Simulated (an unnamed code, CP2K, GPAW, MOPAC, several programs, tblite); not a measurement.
## What each method gives for Be4SO3 (ordering on zincblende)

An ordered 8-atom cell of Be4SO3 on the zincblende lattice (I-42m), relaxed with r2SCAN in the unnamed code, was computed with several methods. Space group I-42m (No. 121), tetragonal; a = 4.114 Å, c = 8.055 Å in the conventional setting, 8.52 Å³ an atom. Around O lie 4 Be at 1.72 Å; around Be lie 3 O at 1.68–1.72 Å and 1 S at 1.98 Å; around O lie 4 Be at 1.68 Å; around S lie 4 Be at 1.98 Å. (Calculated; spin-unpolarised; the phase may be known or hypothetical.)

```cif
data_structure
_symmetry_space_group_name_H-M 'P 1'
_symmetry_Int_Tables_number 1
_cell_length_a 4.9682
_cell_length_b 4.9682
_cell_length_c 4.9682
_cell_angle_alpha 131.083
_cell_angle_beta 131.083
_cell_angle_gamma 71.682
_cell_volume 68.16
loop_
_atom_site_label
_atom_site_type_symbol
_atom_site_fract_x
_atom_site_fract_y
_atom_site_fract_z
_atom_site_occupancy
O1 O 0.25000 0.75000 0.50000 1
Be1 Be 0.85555 0.42030 0.00000 1
O2 O 0.50000 0.50000 0.00000 1
Be2 Be 0.14445 0.14445 0.56475 1
O3 O 0.75000 0.25000 0.50000 1
Be3 Be 0.42030 0.85555 0.00000 1
S1 S 0.00000 0.00000 0.00000 1
Be4 Be 0.57970 0.57970 0.43525 1
```

Gaps and times are for a single point on this cell; volume and bulk modulus come from each method's own relaxation or energy curve at fixed shape, which is too stiff where a cell has free coordinates or axes. Times are rough, from shared hosts (Arm Neoverse V1), and each method has its own mesh and cell size. A double dagger marks a value from a curve with shape and coordinates held. PM6 (MOPAC), PM7 (MOPAC), GFN1-xTB (tblite), GFN2-xTB (tblite) treat a cluster of cells at its zone centre, which samples few k points: where these miss a band edge, the gap comes out too large for that reason alone. Gaps from k meshes are read at a limited set of points (mesh, symmetry points, PBE's band edges), so each method's own least gap may be somewhat smaller. xTB and the PM methods were fitted mostly to molecules, and can miss a solid's gap by electronvolts. Minimal bases can be far off for gaps. PBE/DZVP lies far from plane-wave PBE here, an effect of basis or sampling. GLLB-SC's gap includes the derivative discontinuity. d marks a direct gap, i an indirect one (no mark: not told apart), a dash a value that wasn't computed or didn't pass its checks.

```csv
method,kind,gap (eV),own volume (Å³/atom),bulk modulus (GPa),atoms computed,processor time
"light PBE (260 eV, its own mesh)",light plane-wave,3.64 i,–,–,8,2 s
GFN1-xTB (tblite),tight binding,2.00,–,–,64,–
PM6 (MOPAC),semi-empirical,10.25,–,–,64,–
PM7 (MOPAC),semi-empirical,8.32,–,–,64,–
GFN2-xTB (tblite),tight binding,3.06,8.53‡,158‡,64,–
PBE,semilocal,3.69 i,8.67,166‡,8,14 s
PBE/SZV (CP2K),small basis,3.87 i,–,–,8,–
r2SCAN,semilocal,4.34 i,8.52,177‡,8,36 s
PBE/DZVP (CP2K),small basis,4.23 i,8.74‡,160‡,8,–
GLLB-SC (GPAW),model potential,6.19,–,–,8,–
```

Against r2SCAN (4.34 eV) the nearest gap at the points sampled is that of PBE/DZVP (CP2K) (-0.10 eV) and the farthest that of PM6 (MOPAC) (+5.91 eV). r2SCAN is only a yardstick of convenience: semilocal gaps usually lie below measured ones, which GLLB-SC and hybrids aim to mend.

Volumes against r2SCAN's: PBE +1.7 %.
